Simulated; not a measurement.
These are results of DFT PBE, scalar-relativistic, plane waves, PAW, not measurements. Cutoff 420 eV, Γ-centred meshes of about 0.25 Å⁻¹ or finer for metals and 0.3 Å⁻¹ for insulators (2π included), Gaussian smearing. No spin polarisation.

Relaxed forms of Si4C:

Cell 1. Space group I4_1/a (No. 88), tetragonal, a = 7.942 Å, c = 5.051 Å. Si has 1 C at 1.93 Å and 3 Si at 2.34–2.42 Å; C is surrounded by 4 Si at 1.93 Å.

Cell 2. Space group I4_1/amd (No. 141), tetragonal, a = 3.535 Å, c = 25.538 Å. Si on its first site has 2 C at 2.03 Å and 2 Si at 2.30 Å; around Si on its second site lie 4 Si at 2.28–2.30 Å; C has 4 Si at 2.03 Å.

Problem. How do gap and energy differ between these forms?

Solution. Gaps on the mesh: 0.83 eV for cell 1, none for cell 2. Lowest in energy is cell 1; cell 2 lies 172 meV/atom higher. The lowest form also has the widest gap. Counting Si atoms around C (those within 1.25 times the shortest such distance or 1.15 times the sum of covalent radii): cell 1 (I4_1/a, 15.9 Å³/atom) has C 4 and Si–Si bonds in all directions (shortest 2.34 Å); cell 2 (I4_1/amd, 16.0 Å³/atom) has C 4 and Si–Si nets (shortest 2.28 Å).

Gaps are read on each cell's k mesh and can be smaller between its points; Kohn–Sham gaps at this level usually fall short of measured ones, and a small gap can close altogether. Even the lowest cell shown lies +0.10 eV/atom against the elements' standard structures at this level. The zero gap of I4_1/amd may come from the functional, which often closes small gaps, or the cell may be a true semimetal. Trial moments fell under 0.15 μB along the way in I4_1/amd; another start might hold them. With atoms moved at random, cell 1 came back. Cell 2 had no clear such test and can be a saddle point. Some structure types and database cells were kept out of the candidates from the start, so a known form may be missing.

Wall times, where recorded: PBE single point (2 runs, 10 atoms), 34 to 35 s each on one thread; PBE cell relaxation (2 runs, 10 atoms), 42 s to 4.4 min each on one thread; PBE phonon run, 15 min on 3 threads. They ran on Intel Xeon at 2.7 GHz. Launch command of the longest: `dft run input.yaml --threads 3 --pin off --max-ram 7680MiB --backend cpu --events-out ev --progress --plain --runs-dir out`. The times give a sense of scale, and aren't a controlled comparison. The hosts were shared with other jobs. The program was a development build.
